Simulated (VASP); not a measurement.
# NbAs: electron localisation function

NbAs, I4_1md (no. 109), 4 atoms in the cell. R2SCAN, electron localisation function; PAW potentials Nb_sv, As (PBE set).

## Input

INCAR:
```
PREC = Accurate ; ENCUT = 700
EDIFF = 1E-6 ; ISMEAR = 0
SIGMA = 0.05 ; LASPH = True
LREAL = False ; ALGO = Normal
NELM = 120 ; LWAVE = False
LCHARG = False ; NBANDS = 26
METAGGA = R2SCAN ; LMIXTAU = True
LMAXMIX = 4 ; LELF = True
NPAR = 1
```

KPOINTS:
```
Automatic mesh
0
Gamma
  11 11 11
  0 0 0
```

POSCAR:
```
NbAs
1.0
   -1.7258500000      1.7258500000      5.8400000000
    1.7258500000     -1.7258500000      5.8400000000
    1.7258500000      1.7258500000     -5.8400000000
Nb As
2 2
Direct
    0.5000000000      0.0000000000      0.5000000000
    0.7500000000      0.7500000000      0.0000000000
    0.9160000000      0.4160000000      0.5000000000
    0.1660000000      0.1660000000      0.0000000000
```

Commands:
```
cat potpaw_PBE.64/Nb_sv/POTCAR potpaw_PBE.64/As/POTCAR > POTCAR
mpirun -np 4 vasp_std > vasp.out
```

## Result

- Largest ELF outside the core and semicore shells: 0.841
- Largest ELF farther than 0.7 Å from a nucleus: 0.841

ELF midway between the nearest atoms of each pair of elements:

| Atoms | Distance (Å) | ELF |
|---|---|---|
| Nb-As | 2.596 | 0.402 |

ELF along the shortest bond, outside the cores:

| Distance from the first atom (Å) | ELF |
|---|---|
| 0.78 | 0.591 |
| 0.91 | 0.428 |
| 1.04 | 0.278 |
| 1.17 | 0.264 |
| 1.30 | 0.402 |
| 1.43 | 0.603 |
| 1.56 | 0.741 |
| 1.69 | 0.805 |
| 1.82 | 0.808 |

VASP 6.6.1 took 976 s on 4 cores (Intel Xeon Platinum 8259CL @ 2.50GHz (Skylake/Cascade Lake)), a shared host.
